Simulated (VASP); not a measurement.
Write the native input for VASP 6.6.1 that does the following.

| Property | Result |
| --- | --- |
| Task | relaxation of cell and atoms |
| Functional | PBE |
| Dispersion | rVV10 |
| Potentials or basis | VASP PAW PBE potentials, release 64 (Al, Cl) |
| Cutoff | 600 eV |
| k mesh | 8 × 8 × 8 |
| Occupations | fermi-dirac, width 0.05 eV |
| Spin | no spin polarisation |
| Further INCAR settings | ALGO = Fast; EDIFF = 1e-07; IBRION = 2; EDIFFG = -0.02; NSW = 60; ISIF = 3 |

The structure of AlCl lies in POSCAR:

```
AlCl
1.0
    0.0000000000      2.8486347600      2.8486347600
    2.8486347600      0.0000000000      2.8486347600
    2.8486347600      2.8486347600      0.0000000000
Al Cl
1 1
Direct
    0.5000000000      0.5000000000      0.5000000000
    0.0000000000      0.0000000000      0.0000000000
```

The cell was built by a generator and needn't be a form met in nature.

One way to write it, as run:

INCAR

```
SYSTEM = AlCl
  PREC = Accurate
  ENCUT = 600
  EDIFF = 1E-7
  ISMEAR = -1
  SIGMA = 0.05
  LREAL = .False.
  LASPH = .True.
  NELM = 80
  ALGO = Fast
  ISIF = 3
  LWAVE = .False.
  LCHARG = .False.
  GGA = PE
  LUSE_VDW = .True.
  IVDW_NL = 2
  BPARAM = 10.0
  CPARAM = 0.0093
  IBRION = 2
  NSW = 60
  EDIFFG = -0.02
```

KPOINTS

```
regular mesh
0
Gamma
  8 8 8
  0 0 0
```

Potentials or basis: VASP PAW PBE potentials, release 64 (Al, Cl).

Run with:

```bash
$ cat potpaw_PBE.64/Al/POTCAR potpaw_PBE.64/Cl/POTCAR > POTCAR
$ mpirun -np 1 vasp_std > vasp.out
```

It gave:

```json
{"Relaxed volume": "27.37 Å³/atom", "Relaxed cell": "a = 4.262 Å, b = 4.262 Å, c = 4.262 Å, α = 60.00°, β = 60.00°, γ = 60.00°", "Space group after relaxing (to 0.05 Å)": "Fm-3m (No. 225)", "Energy gained by relaxing": "57.0 meV/atom", "Ionic steps": "4", "Pressure after relaxing": "0.0 GPa", "Band gap on the k mesh": "0.38 eV, direct"}
```

Caveat: the volume moved by over 15 % at a fixed basis, so the end points are rough.

It took 3.2 min on 1 thread of Intel(R) Xeon(R) Platinum 8488C (Sapphire Rapids), on a shared host, peak memory 0.32 GiB.
